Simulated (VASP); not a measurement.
CsRe:

```xyz
2
Lattice="0.0000 3.4223 3.4223 3.4223 0.0000 3.4223 3.4223 3.4223 0.0000" Properties=species:S:1:pos:R:3 pbc="T T T"
Cs    1.7112    1.7112    1.7112
Re    3.4223    3.4223    3.4223
```

The cell was built by a generator and needn't be a form met in nature.

Base run:

* Program: VASP 6.6.1
* Functional: PBEsol
* Potentials or basis: VASP PAW PBE potentials, release 64 (Cs_sv, Re)
* Cutoff: 520 eV
* k mesh: 7 × 7 × 7
* Occupations: fermi-dirac, width 0.05 eV
* Spin: no spin polarisation

Its results: pressure -3.0 GPa.

Task: After a change of settings the same cell gave: pressure -0.9 GPa. Which change was it?
A. functional from PBEsol to PW91
B. functional from PBEsol to revPBE
C. functional from PBEsol to BLYP
D. functional from PBEsol to RPBE

Result: A.

PW91 binds less tightly than PBEsol, so the same cell stands under more pressure.

Caveats: the PAW data sets were made with another functional, which shifts forces and pressure a little.

Runs at the PBE level aren't shown here.

Time and hardware: 11 timed runs behind this (inputs of 2 atoms) needed 68 s to 6.7 min of wall time each (median 96 s), on one MPI rank of Intel Xeon Platinum 8259CL (Skylake/Cascade Lake). The hosts were shared, so the times are rough.
